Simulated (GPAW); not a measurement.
Crystal: YAu2.

```
Y Au
1.0
     4.24998    0.00000    0.00000
     0.00000    4.24998    0.00000
     0.00000    0.00000    4.21099
Y Au
1 2
Direct
  0.00000 0.00000 0.00000
  0.00000 0.50000 0.50000
  0.50000 0.00000 0.50000
```

The cell was built by a generator and needn't be a form met in nature.

| Property | Result |
| --- | --- |
| Program | GPAW 26.7.0 |
| Task | relaxation of cell and atoms |
| Functional | PBEsol |
| Potentials or basis | PAW data sets generated in the run's folder for this functional |
| Cutoff | 600 eV |
| Basis | pw |
| k mesh | 6 × 6 × 6 |
| Occupations | fermi-dirac, width 0.05 eV |
| Spin | no spin polarisation |

At the start: pressure -3.7 GPa; volume 25.35 Å³/atom.

Problem. Where does the relaxation end?

Solution. Over 8 steps the energy falls by 15.4 meV/atom and the volume is 24.08 Å³/atom (-5.0 %); space group P4/mmm (No. 123, to 0.05 Å).

Step by step:
| step | energy change (eV) | largest force (eV/Å) | pressure (GPa) | volume (Å³) |
| --- | --- | --- | --- | --- |
| 1 | 0.0000 | 0.0000 | -3.68 | 76.06 |
| 2 | -0.0134 | 0.0000 | -3.14 | 75.43 |
| 3 | -0.0441 | 0.0000 | 0.30 | 72.06 |
| 4 | -0.0446 | 0.0000 | 0.01 | 72.31 |
| 5 | -0.0448 | 0.0000 | -0.08 | 72.37 |
| 6 | -0.0457 | 0.0000 | -0.30 | 72.51 |
| 7 | -0.0460 | 0.0000 | -0.28 | 72.43 |
| 8 | -0.0461 | 0.0000 | -0.10 | 72.23 |

Final structure:
```xyz
3
Lattice="4.1482 0.0000 0.0000 0.0000 4.1482 0.0000 0.0000 0.0000 4.1977" Properties=species:S:1:pos:R:3 pbc="T T T"
Y     0.0000    0.0000    0.0000
Au    0.0000    2.0741    2.0988
Au    2.0741    0.0000    2.0988
```

Caveat: with these Cu and Au data sets, volumes or pressures lay over 1.5 % or 2 GPa off other programs in two to four cells of ten; the real-space grid changes only in steps as the cell moves.

Time and hardware: the PBEsol cell relaxation behind this (3 atoms in its input) needed 4.3 min (wall time) on one thread of Intel Xeon Platinum 8488C (Sapphire Rapids). The host was shared with other jobs, which can slow a run.
